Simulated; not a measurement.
Method: DFT PBE, scalar-relativistic, plane waves, PAW. Settings: cutoff 420 eV, Γ-centred meshes spaced at most about 0.3 Å⁻¹, and about 0.25 Å⁻¹ or finer for metals (2π included), Gaussian smearing. No spin polarisation.

Each guess is relaxed in cell and atoms at zero pressure, on a coarse mesh first where it starts far from rest and then on a converged one. The steps can't lower the symmetry of the start, but it can rise. Energies are static (0 K, no zero-point motion).

Two unrelaxed guesses for Ge4I:

A.

```yaml
crystal:
  lattice:
    - [5.56833, -2.85994, 0.00000]
    - [5.56833, 2.85994, 0.00000]
    - [-2.86780, 0.00000, 5.13310]
  atoms:
    - { symbol: Ge, position: [0.33716, 0.92023, 0.42961] }
    - { symbol: Ge, position: [0.90559, 0.32176, 0.81978] }
    - { symbol: Ge, position: [0.07977, 0.66284, 0.57039] }
    - { symbol: Ge, position: [0.67824, 0.09441, 0.18022] }
    - { symbol: I, position: [0.99960, 0.00040, 0.50000] }
```

B.

```yaml
crystal:
  lattice:
    - [4.80406, 0.00000, 0.00000]
    - [0.00000, 4.80406, 0.00000]
    - [0.00000, 0.00000, 5.21630]
  atoms:
    - { symbol: Ge, position: [0.19598, 0.50000, 0.00000] }
    - { symbol: Ge, position: [0.80402, 0.50000, 0.00000] }
    - { symbol: Ge, position: [0.50000, 0.80402, 0.00000] }
    - { symbol: Ge, position: [0.50000, 0.19598, 0.00000] }
    - { symbol: I, position: [0.50000, 0.50000, 0.50000] }
```

Question: Where do they end, and which end is lower?

Answer: A ends lower, by 0.36 eV/atom. A: C2 at 32.7 Å³/atom → Imm2 at 27.0 Å³/atom; B: P4/mmm at 24.1 Å³/atom → P4/mmm at 43.7 Å³/atom. Counting Ge atoms around I (those within 1.25 times the shortest such distance or 1.15 times the sum of covalent radii; the shortest distance is added where it is long for a bond), the end of A has I 2 and the end of B has I 8 from 3.5 Å. The end of A holds Ge–Ge bonds in all directions (shortest 2.56 Å); the end of B holds Ge–Ge nets (shortest 2.49 Å). End of A. Conventional cell: a = 4.499 Å, b = 9.773 Å, c = 6.140 Å. Ge on its first site is surrounded by 3 Ge at 2.56–2.58 Å and 1 I at 2.82 Å; Ge on its second site has 4 Ge at 2.56–2.59 Å; around I lie 2 Ge at 2.82 Å. End of B. Conventional cell: a = 6.071 Å, c = 5.934 Å. Ge has 3 Ge at 2.49–2.55 Å and 2 I at 3.45 Å; I is surrounded by 8 Ge at 3.45 Å.

Ends held by symmetry can be saddle points. Even the lowest of the cells shown lies +0.16 eV/atom against the elements. Spin–orbit coupling, which can matter for I, is left out. Some candidate types were left out of the draw beforehand, so a known form may be missing.
